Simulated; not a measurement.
**Lattice vibrations of TiGe at Γ at 3 GPa**

Method: DFT PBEsol, scalar-relativistic, plane waves, PAW. Plane waves to 420 eV; Γ-centred k mesh 10×10×10; Gaussian smearing of 0.01 eV. No spin polarisation. Phonons by linear response, acoustic sum rule imposed.

The cell, relaxed at 3 GPa:
```
Ti Ge
1.0
     0.00000    2.84074    2.84074
     2.84074    0.00000    2.84074
     2.84074    2.84074    0.00000
Ti Ge
1 1
Direct
  0.00000 0.00000 0.00000
  0.25000 0.25000 0.25000
```

The cell was built by swapping an element in a database structure (itself possibly hypothetical) and relaxing; it need not be the stable form of this composition.

(1) Is this structure stable against zone-centre distortions?

(2) List the optical modes at Γ (i marks imaginary ones).

Answers

(1) Yes, at Γ: no optical mode is imaginary. Strains and other wave vectors aren't tested by this run.

(2)
```tsv
frequency (cm⁻¹)	degeneracy
267	3
```

The PBEsol phonon run behind this needed 24 s (wall time) on one thread (processor not recorded). The program was a development build.
